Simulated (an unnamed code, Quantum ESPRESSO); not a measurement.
# Evanescent states of ZnSe, zinc blende type, lattice constant set to 5.653 Å, part 2 of 4

Wanted: the complex band structure of ZnSe, zinc blende type, lattice constant set to 5.653 Å, as for a tunnel barrier.

Quantum ESPRESSO 7.5; plane-wave DFT, LDA, GBRV ultrasoft pseudopotentials; cross-check by the unnamed code with PAW datasets.

So far. Step 2 (Ground state): The run needed 10 iterations to bring the estimated error under 1e-09 Ry.

### 3. Complex bands with pwcond.x

Level of this step: complex band structure by pwcond; plane-wave DFT, LDA, GBRV ultrasoft pseudopotentials (Quantum ESPRESSO).

ikind = 0 solves one period of the crystal for all kz, real and complex, at each energy and k across. ewind and epsproj trim the two-dimensional plane-wave basis; nz1 sets the subslabs.

cbs.in

```
&inputcond
  outdir = './out'
  prefixl = 'scf'
  band_file = 'cbs'
  ikind = 0
  ewind = 4.0
  epsproj = 1e-05
  nz1 = 7
  energy0 = 4.93
  denergy = -0.17
/
4
  0.00000000 0.00000000 1.00000000
  0.50000000 0.00000000 1.00000000
  0.50000000 0.50000000 1.00000000
  0.25000000 0.00000000 1.00000000
42
```

Command:

```sh
$ OMP_NUM_THREADS=1 mpirun -n 2 pwcond.x -in cbs.in > cbs.out
```

What it wrote:

```text
[banner, memory and clock lines left out]
Program PWCOND v.7.5 starts

          URL

     ./out/scf.save/

     IMPORTANT: XC functional enforced from input :
     Exchange-correlation= PZ
                           (   1   1   0   0   0   0   0)
     Any further DFT definition will be discarded
     Please, verify this is what you really want

     Reading collected, re-writing distributed wavefunctions

===== INPUT FILE containing the left lead =====

     GEOMETRY:

     lattice parameter (alat)  =       7.5538  a.u.
     the volume                =     609.5419 (a.u.)^3
     the cross section         =      57.0592 (a.u.)^2
     l of the unit cell        =       1.4142 (alat)
     number of atoms/cell      =            4
     number of atomic types    =            2

     crystal axes: (cart. coord. in units of alat)
               a(1) = (  1.0000  0.0000  0.0000 )
               a(2) = (  0.0000  1.0000  0.0000 )
               a(3) = (  0.0000  0.0000  1.4142 )

   Cartesian axes

     site n.     atom                  positions (alat units)
          1        Zn     tau(  1)=(  0.0000  0.0000  1.4142  )
          2        Se     tau(  2)=(  0.5000  0.0000  0.3536  )
          3        Zn     tau(  3)=(  0.5000  0.5000  0.7071  )
          4        Se     tau(  4)=(  0.0000  0.5000  1.0607  )

     nr1s                      =           32
     nr2s                      =           32
     nr3s                      =           45
     nr1sx                     =           32
     nr2sx                     =           32
     nr3sx                     =           45
     nr1                       =           36
     nr2                       =           36
     nr3                       =           50
     nr1x                      =           36
     nr2x                      =           36
     nr3x                      =           50

 _______________________________
  Radii of nonlocal spheres:

     type       ibeta     ang. mom.          radius (alat units)
       Zn         1         0                    0.2409
       Zn         2         0                    0.2409
       Zn         3         1                    0.2409
       Zn         4         1                    0.2409
       Zn         5         2                    0.2409
       Zn         6         2                    0.2409
       Se         1         0                    0.2394
       Se         2         0                    0.2394
       Se         3         1                    0.2394
       Se         4         1                    0.2394
       Se         5         2                    0.2394
       Se         6         2                    0.2394
----- General information -----

----- Complex band structure calculation -----

     nrx                       =           32
     nry                       =           32
     nz1                       =            7

     energy0               =         4.9E+00
     denergy               =        -1.7E-01
     nenergy               =         42
     ecut2d                =         4.0E+01
     ewind                 =         4.0E+00
     epsproj               =         1.0E-05

     number of k_|| points=    4
                       cryst. coord.
        k(    1) = (   0.0000000   0.0000000), wk =   0.2500000
        k(    2) = (   0.5000000   0.0000000), wk =   0.2500000
        k(    3) = (   0.5000000   0.5000000), wk =   0.2500000
        k(    4) = (   0.2500000   0.0000000), wk =   0.2500000
----- Information about left lead -----

     nocros                   =           18
     noins                    =           54
     norb                     =           90
     norbf                    =           90
     nrz                      =           45

      iorb      type   ibeta   ang. mom.   m       position (alat)
        1        1       1        0        1   taunew(   1)=(  0.0000  0.0000  0.0000)
        2        1       2        0        1   taunew(   2)=(  0.0000  0.0000  0.0000)
        3        1       3        1        1   taunew(   3)=(  0.0000  0.0000  0.0000)
        4        1       3        1        2   taunew(   4)=(  0.0000  0.0000  0.0000)
        5        1       3        1        3   taunew(   5)=(  0.0000  0.0000  0.0000)
        6        1       4        1        1   taunew(   6)=(  0.0000  0.0000  0.0000)
        7        1       4        1        2   taunew(   7)=(  0.0000  0.0000  0.0000)
        8        1       4        1        3   taunew(   8)=(  0.0000  0.0000  0.0000)
        9        1       5        2        1   taunew(   9)=(  0.0000  0.0000  0.0000)
       10        1       5        2        2   taunew(  10)=(  0.0000  0.0000  0.0000)
       11        1       5        2        3   taunew(  11)=(  0.0000  0.0000  0.0000)
       12        1       5        2        4   taunew(  12)=(  0.0000  0.0000  0.0000)
       13        1       5        2        5   taunew(  13)=(  0.0000  0.0000  0.0000)
       14        1       6        2        1   taunew(  14)=(  0.0000  0.0000  0.0000)
       15        1       6        2        2   taunew(  15)=(  0.0000  0.0000  0.0000)
       16        1       6        2        3   taunew(  16)=(  0.0000  0.0000  0.0000)
       17        1       6        2        4   taunew(  17)=(  0.0000  0.0000  0.0000)
       18        1       6        2        5   taunew(  18)=(  0.0000  0.0000  0.0000)
       19        2       1        0        1   taunew(  19)=(  0.5000  0.0000  0.3536)
       20        2       2        0        1   taunew(  20)=(  0.5000  0.0000  0.3536)
       21        2       3        1        1   taunew(  21)=(  0.5000  0.0000  0.3536)
       22        2       3        1        2   taunew(  22)=(  0.5000  0.0000  0.3536)
       23        2       3        1        3   taunew(  23)=(  0.5000  0.0000  0.3536)
       24        2       4        1        1   taunew(  24)=(  0.5000  0.0000  0.3536)
       25        2       4        1        2   taunew(  25)=(  0.5000  0.0000  0.3536)
       26        2       4        1        3   taunew(  26)=(  0.5000  0.0000  0.3536)
       27        2       5        2        1   taunew(  27)=(  0.5000  0.0000  0.3536)
       28        2       5        2        2   taunew(  28)=(  0.5000  0.0000  0.3536)
       29        2       5        2        3   taunew(  29)=(  0.5000  0.0000  0.3536)
       30        2       5        2        4   taunew(  30)=(  0.5000  0.0000  0.3536)
       31        2       5        2        5   taunew(  31)=(  0.5000  0.0000  0.3536)
       32        2       6        2        1   taunew(  32)=(  0.5000  0.0000  0.3536)
       33        2       6        2        2   taunew(  33)=(  0.5000  0.0000  0.3536)
       34        2       6        2        3   taunew(  34)=(  0.5000  0.0000  0.3536)
       35        2       6        2        4   taunew(  35)=(  0.5000  0.0000  0.3536)
       36        2       6        2        5   taunew(  36)=(  0.5000  0.0000  0.3536)
       37        1       1        0        1   taunew(  37)=(  0.5000  0.5000  0.7071)
       38        1       2        0        1   taunew(  38)=(  0.5000  0.5000  0.7071)
       39        1       3        1        1   taunew(  39)=(  0.5000  0.5000  0.7071)
       40        1       3        1        2   taunew(  40)=(  0.5000  0.5000  0.7071)
       41        1       3        1        3   taunew(  41)=(  0.5000  0.5000  0.7071)
       42        1       4        1        1   taunew(  42)=(  0.5000  0.5000  0.7071)
       43        1       4        1        2   taunew(  43)=(  0.5000  0.5000  0.7071)
       44        1       4        1        3   taunew(  44)=(  0.5000  0.5000  0.7071)
       45        1       5        2        1   taunew(  45)=(  0.5000  0.5000  0.7071)
       46        1       5        2        2   taunew(  46)=(  0.5000  0.5000  0.7071)
       47        1       5        2        3   taunew(  47)=(  0.5000  0.5000  0.7071)
       48        1       5        2        4   taunew(  48)=(  0.5000  0.5000  0.7071)
       49        1       5        2        5   taunew(  49)=(  0.5000  0.5000  0.7071)
       50        1       6        2        1   taunew(  50)=(  0.5000  0.5000  0.7071)
       51        1       6        2        2   taunew(  51)=(  0.5000  0.5000  0.7071)
       52        1       6        2        3   taunew(  52)=(  0.5000  0.5000  0.7071)
       53        1       6        2        4   taunew(  53)=(  0.5000  0.5000  0.7071)
       54        1       6        2        5   taunew(  54)=(  0.5000  0.5000  0.7071)
       55        2       1        0        1   taunew(  55)=(  0.0000  0.5000  1.0607)
       56        2       2        0        1   taunew(  56)=(  0.0000  0.5000  1.0607)
       57        2       3        1        1   taunew(  57)=(  0.0000  0.5000  1.0607)
       58        2       3        1        2   taunew(  58)=(  0.0000  0.5000  1.0607)
       59        2       3        1        3   taunew(  59)=(  0.0000  0.5000  1.0607)
       60        2       4        1        1   taunew(  60)=(  0.0000  0.5000  1.0607)
       61        2       4        1        2   taunew(  61)=(  0.0000  0.5000  1.0607)
       62        2       4        1        3   taunew(  62)=(  0.0000  0.5000  1.0607)
       63        2       5        2        1   taunew(  63)=(  0.0000  0.5000  1.0607)
       64        2       5        2        2   taunew(  64)=(  0.0000  0.5000  1.0607)
       65        2       5        2        3   taunew(  65)=(  0.0000  0.5000  1.0607)
       66        2       5        2        4   taunew(  66)=(  0.0000  0.5000  1.0607)
       67        2       5        2        5   taunew(  67)=(  0.0000  0.5000  1.0607)
       68        2       6        2        1   taunew(  68)=(  0.0000  0.5000  1.0607)
       69        2       6        2        2   taunew(  69)=(  0.0000  0.5000  1.0607)
       70        2       6        2        3   taunew(  70)=(  0.0000  0.5000  1.0607)
       71        2       6        2        4   taunew(  71)=(  0.0000  0.5000  1.0607)
       72        2       6        2        5   taunew(  72)=(  0.0000  0.5000  1.0607)
       73        1       1        0        1   taunew(  73)=(  0.0000  0.0000  1.4142)
       74        1       2        0        1   taunew(  74)=(  0.0000  0.0000  1.4142)
       75        1       3        1        1   taunew(  75)=(  0.0000  0.0000  1.4142)
       76        1       3        1        2   taunew(  76)=(  0.0000  0.0000  1.4142)
       77        1       3        1        3   taunew(  77)=(  0.0000  0.0000  1.4142)
       78        1       4        1        1   taunew(  78)=(  0.0000  0.0000  1.4142)
       79        1       4        1        2   taunew(  79)=(  0.0000  0.0000  1.4142)
       80        1       4        1        3   taunew(  80)=(  0.0000  0.0000  1.4142)
       81        1       5        2        1   taunew(  81)=(  0.0000  0.0000  1.4142)
       82        1       5        2        2   taunew(  82)=(  0.0000  0.0000  1.4142)
       83        1       5        2        3   taunew(  83)=(  0.0000  0.0000  1.4142)
       84        1       5        2        4   taunew(  84)=(  0.0000  0.0000  1.4142)
       85        1       5        2        5   taunew(  85)=(  0.0000  0.0000  1.4142)
       86        1       6        2        1   taunew(  86)=(  0.0000  0.0000  1.4142)
       87        1       6        2        2   taunew(  87)=(  0.0000  0.0000  1.4142)
       88        1       6        2        3   taunew(  88)=(  0.0000  0.0000  1.4142)
       89        1       6        2        4   taunew(  89)=(  0.0000  0.0000  1.4142)
       90        1       6        2        5   taunew(  90)=(  0.0000  0.0000  1.4142)
 ngper, shell number =          177          27
 ngper, n2d =          177         177
---  E-Ef =    4.9300000  k =    0.0000000   0.0000000
---  ie =          1  ik =          1
 Nchannels of the left tip =            1
 Right moving states:
   k1(2pi/a)   k2(2pi/a)   E-Ef (eV)
  -0.2475866  -0.0000000   4.9300000
 Left moving states:
   k1(2pi/a)   k2(2pi/a)   E-Ef (eV)
   0.2475866  -0.0000000   4.9300000

---  E-Ef =    4.7600000  k =    0.0000000   0.0000000
---  ie =          2  ik =          1
 Nchannels of the left tip =            1
 Right moving states:
   k1(2pi/a)   k2(2pi/a)   E-Ef (eV)
  -0.2831952  -0.0000000   4.7600000
 Left moving states:
   k1(2pi/a)   k2(2pi/a)   E-Ef (eV)
   0.2831952   0.0000000   4.7600000
[... further energies and points left out ...]
---  E-Ef =   -1.8700000  k =    0.2500000   0.0000000
---  ie =         41  ik =          4
 Nchannels of the left tip =            1
 Right moving states:
   k1(2pi/a)   k2(2pi/a)   E-Ef (eV)
   0.3798427   0.0000000  -1.8700000
 Left moving states:
   k1(2pi/a)   k2(2pi/a)   E-Ef (eV)
  -0.3798427  -0.0000000  -1.8700000

---  E-Ef =   -2.0400000  k =    0.2500000   0.0000000
---  ie =         42  ik =          4
 Nchannels of the left tip =            1
 Right moving states:
   k1(2pi/a)   k2(2pi/a)   E-Ef (eV)
   0.3473294  -0.0000000  -2.0400000
 Left moving states:
   k1(2pi/a)   k2(2pi/a)   E-Ef (eV)
  -0.3473294  -0.0000000  -2.0400000

Note: The following floating-point exceptions are signalling: IEEE_UNDERFLOW_FLAG IEEE_DENORMAL
Note: The following floating-point exceptions are signalling: IEEE_UNDERFLOW_FLAG IEEE_DENORMAL
```

Read from the output:

- peak of the smallest κ at the zone centre: 0.075 Å⁻¹
- energy of the peak at the zone centre: 0.51 eV
- peak of the smallest κ at (1/2, 0): 0.228 Å⁻¹
- peak of the smallest κ at (1/4, 0): 0.233 Å⁻¹

K across = (0, 0) in the cell's reciprocal vectors; values within 0.0025 1/Å of each other count once, columns are sorted by size at each energy, a dash where no further value was kept. Table of Im kz of the slowest decaying states by energy, zero at the highest filled level of the SCF mesh:

| energy (eV) | decay 1 (Å⁻¹) | decay 2 (Å⁻¹) | decay 3 (Å⁻¹) |
| --- | --- | --- | --- |
| -2.04 | 1.21 | 1.54 | 1.58 |
| -1.87 | 1.19 | 1.53 | 1.60 |
| -1.70 | 1.16 | 1.52 | 1.63 |
| -1.53 | 1.13 | 1.52 | 1.67 |
| -1.36 | 1.10 | 1.51 | 1.70 |
| -1.02 | 1.04 | 1.49 | 1.78 |
| -0.85 | 0.984 | 1.04 | 1.48 |
| -0.68 | 0.947 | 1.02 | 1.48 |
| -0.51 | 0.914 | 0.999 | 1.47 |
| -0.34 | 0.885 | 0.974 | 1.46 |
| -0.17 | 0.857 | 0.948 | 1.45 |
| 0.00 | 0.009 | 0.83 | 0.921 |
| 0.17 | 0.056 | 0.157 | 0.804 |
| 0.34 | 0.07 | 0.216 | 0.779 |
| 0.68 | 0.071 | 0.29 | 0.728 |
| 0.85 | 0.059 | 0.316 | 0.702 |
| 1.02 | 0.026 | 0.337 | 0.677 |
| 1.19 | 0.354 | 0.65 | 0.697 |
| 1.36 | 0.368 | 0.623 | 0.66 |
| 1.53 | 0.38 | 0.594 | 0.622 |
| 1.70 | 0.39 | 0.561 | 0.583 |
| 1.87 | 0.397 | 0.521 | 0.548 |
| 2.04 | 0.403 | 0.472 | 0.514 |
| 2.21 | 0.407 | 0.416 | 0.48 |
| 2.55 | 0.268 | 0.404 | 0.41 |
| 2.72 | 0.144 | 0.359 | 0.41 |
| 2.89 | 0.307 | 0.408 | 1.25 |
| 3.06 | 0.241 | 0.405 | 1.24 |
| 3.23 | 0.142 | 0.401 | 1.23 |
| 3.40 | 0.395 | 1.22 | 1.81 |
| 3.57 | 0.388 | 1.20 | 1.78 |
| 3.74 | 0.379 | 1.19 | 1.75 |
| 3.91 | 0.038 | 0.369 | 1.18 |
| 4.25 | 0.162 | 0.344 | 1.15 |
| 4.42 | 0.188 | 0.328 | 1.14 |
| 4.59 | 0.207 | 0.31 | 1.12 |
| 4.76 | 0.221 | 0.29 | 1.11 |
| 4.93 | 0.232 | 0.266 | 1.10 |

K across = (0, 0) in the cell's reciprocal vectors. The Re kz of states that move upwards by energy, zero at the highest filled level of the SCF mesh:

| energy (eV) | channel 1 (Å⁻¹) | channel 2 (Å⁻¹) | channel 3 (Å⁻¹) |
| --- | --- | --- | --- |
| -2.04 | -0.386 | 0.240 | 0.240 |
| -1.70 | -0.328 | 0.405 | 0.405 |
| -1.36 | -0.271 | 0.530 | 0.530 |
| -1.02 | -0.470 | -0.470 | -0.215 |
| -0.68 | -0.361 | -0.361 | -0.158 |
| -0.34 | -0.241 | -0.241 | -0.0992 |
| 0.00 | - | - | - |
| 0.34 | - | - | - |
| 0.68 | - | - | - |
| 1.02 | - | - | - |
| 1.36 | 0.0906 | - | - |
| 1.53 | 0.120 | - | - |
| 1.87 | 0.173 | - | - |
| 2.21 | 0.224 | - | - |
| 2.55 | 0.276 | - | - |
| 2.89 | 0.175 | 0.329 | - |
| 3.23 | 0.366 | 0.388 | - |
| 3.57 | 0.259 | 0.459 | 0.489 |
| 3.91 | -0.524 | - | - |
| 4.25 | -0.436 | - | - |
| 4.59 | -0.354 | - | - |
| 4.93 | -0.275 | - | - |

K across = (1/2, 0) in the cell's reciprocal vectors; values within 0.0025 1/Å of each other count once, columns are sorted by size at each energy, a dash where no further value was kept. Table of Im kz of the slowest decaying states by energy, zero at the highest filled level of the SCF mesh:

| energy (eV) | decay 1 (Å⁻¹) | decay 2 (Å⁻¹) | decay 3 (Å⁻¹) |
| --- | --- | --- | --- |
| -2.04 | 0.908 | 1.49 | 1.95 |
| -1.70 | 0.817 | 1.39 | 1.92 |
| -1.36 | 0.691 | 1.32 | 1.90 |
| -1.02 | 0.411 | 1.26 | 1.90 |
| -0.68 | 0.115 | 0.519 | 1.20 |
| -0.34 | 0.174 | 0.652 | 1.15 |
| 0.00 | 0.205 | 0.707 | 1.10 |
| 0.34 | 0.222 | 0.734 | 1.05 |
| 0.68 | 0.228 | 0.747 | 1.01 |
| 1.02 | 0.224 | 0.75 | 0.961 |
| 1.36 | 0.21 | 0.747 | 0.915 |
| 1.53 | 0.199 | 0.744 | 0.892 |
| 1.87 | 0.163 | 0.733 | 0.846 |
| 2.21 | 0.096 | 0.719 | 0.799 |
| 2.55 | 0.701 | 0.75 | 1.73 |
| 2.89 | 0.68 | 0.7 | 1.70 |
| 3.23 | 0.646 | 0.655 | 1.67 |
| 3.57 | 0.589 | 0.627 | 1.64 |
| 3.91 | 0.525 | 0.595 | 1.61 |
| 4.25 | 0.144 | 0.448 | 0.558 |
| 4.59 | 0.26 | 0.321 | 0.517 |
| 4.93 | 0.267 | 0.469 | 1.51 |

K across = (1/2, 1/2) in the cell's reciprocal vectors; values within 0.0025 1/Å of each other count once, columns are sorted by size at each energy, a dash where no further value was kept. Im kz of the slowest decaying states against energy, zero at the highest filled level of the SCF mesh:

| energy (eV) | decay 1 (Å⁻¹) | decay 2 (Å⁻¹) | decay 3 (Å⁻¹) |
| --- | --- | --- | --- |
| -2.04 | 0.181 | 0.191 | 1.74 |
| -1.87 | 0.236 | 0.246 | 1.74 |
| -1.53 | 0.3 | 0.308 | 1.73 |
| -1.36 | 0.322 | 0.327 | 1.73 |
| -1.02 | 0.351 | 1.73 | 2.02 |
| -0.85 | 0.359 | 1.72 | 2.01 |
| -0.68 | 0.365 | 0.369 | 1.72 |
| -0.34 | 0.369 | 0.378 | 1.71 |
| -0.17 | 0.369 | 0.38 | 1.71 |
| 0.00 | 0.367 | 0.381 | 1.70 |
| 0.17 | 0.363 | 0.381 | 1.70 |
| 0.34 | 0.359 | 0.379 | 1.69 |
| 0.68 | 0.345 | 0.372 | 1.68 |
| 0.85 | 0.336 | 0.366 | 1.68 |
| 1.02 | 0.326 | 0.36 | 1.67 |
| 1.36 | 0.302 | 0.343 | 1.66 |
| 1.53 | 0.287 | 0.333 | 1.65 |
| 1.87 | 0.251 | 0.309 | 1.64 |
| 2.04 | 0.229 | 0.294 | 1.63 |
| 2.21 | 0.204 | 0.277 | 1.62 |
| 2.55 | 0.133 | 0.237 | 1.61 |
| 2.72 | 0.072 | 0.211 | 1.6 |
| 3.06 | 0.142 | 1.58 | 1.76 |
| 3.23 | 0.083 | 1.58 | 1.75 |
| 3.57 | 1.56 | 1.71 | 1.73 |
| 3.74 | 1.55 | 1.68 | 1.72 |
| 3.91 | 1.54 | 1.66 | 1.70 |
| 4.25 | 1.52 | 1.62 | 1.68 |
| 4.42 | 1.51 | 1.6 | 1.66 |
| 4.76 | 1.49 | 1.56 | 1.64 |
| 4.93 | 1.48 | 1.54 | 1.63 |

K across = (1/4, 0) in the cell's reciprocal vectors; values within 0.0025 1/Å of each other count once, columns are sorted by size at each energy, a dash where no further value was kept. Table of Im kz of the slowest decaying states by energy, zero at the highest filled level of the SCF mesh:

| energy (eV) | decay 1 (Å⁻¹) | decay 2 (Å⁻¹) | decay 3 (Å⁻¹) |
| --- | --- | --- | --- |
| -2.04 | 0.112 | 0.268 | 1.33 |
| -1.87 | 0.111 | 0.13 | 1.27 |
| -1.70 | 0.139 | 1.22 | 1.40 |
| -1.53 | 0.14 | 1.18 | 1.38 |
| -1.36 | 0.132 | 1.14 | 1.37 |
| -1.02 | 0.076 | 1.07 | 1.33 |
| -0.85 | 1.04 | 1.32 | 1.42 |
| -0.68 | 1.01 | 1.30 | 1.40 |
| -0.51 | 0.986 | 1.29 | 1.39 |
| -0.34 | 0.106 | 0.958 | 1.27 |
| -0.17 | 0.098 | 0.148 | 0.932 |
| 0.00 | 0.175 | 0.222 | 0.905 |
| 0.17 | 0.195 | 0.291 | 0.879 |
| 0.34 | 0.21 | 0.343 | 0.853 |
| 0.68 | 0.227 | 0.417 | 0.801 |
| 0.85 | 0.232 | 0.446 | 0.774 |
| 1.02 | 0.233 | 0.47 | 0.748 |
| 1.19 | 0.232 | 0.492 | 0.721 |
| 1.36 | 0.228 | 0.511 | 0.693 |
| 1.53 | 0.222 | 0.528 | 0.665 |
| 1.70 | 0.212 | 0.542 | 0.636 |
| 1.87 | 0.199 | 0.556 | 0.606 |
| 2.04 | 0.181 | 0.568 | 0.575 |
| 2.21 | 0.155 | 0.541 | 0.579 |
| 2.55 | 0.037 | 0.467 | 0.599 |
| 2.72 | 0.424 | 0.608 | 0.899 |
| 2.89 | 0.375 | 0.617 | 0.87 |
| 3.06 | 0.101 | 0.316 | 0.626 |
| 3.23 | 0.14 | 0.236 | 0.638 |
| 3.40 | 0.075 | 0.162 | 0.654 |
| 3.57 | 0.176 | 0.697 | 0.848 |
| 3.74 | 0.112 | 0.184 | 0.683 |
| 3.91 | 0.16 | 0.189 | 0.668 |
| 4.25 | 0.188 | 0.199 | 0.636 |
| 4.42 | 0.183 | 0.205 | 0.618 |
| 4.59 | 0.174 | 0.206 | 0.599 |
| 4.76 | 0.162 | 0.201 | 0.579 |
| 4.93 | 0.145 | 0.19 | 0.526 |

(Continued in part 3 of 4.)

[Logs are printed without paths, hosts, clocks, repeated set-up lines and the standing remarks that a program may print on its own settings, such as how far it seeks lower states.]

[Hosts, paths, dates, database ids (printed as entryN), source tags and the programs' standing remarks are cut or masked in the printed files.]

[Maps of the electrostatic potential energy from the unnamed code leave out the sawtooth potential of an applied field or a dipole correction, so their vacuum need not be flat; planar profiles and work functions include it.]
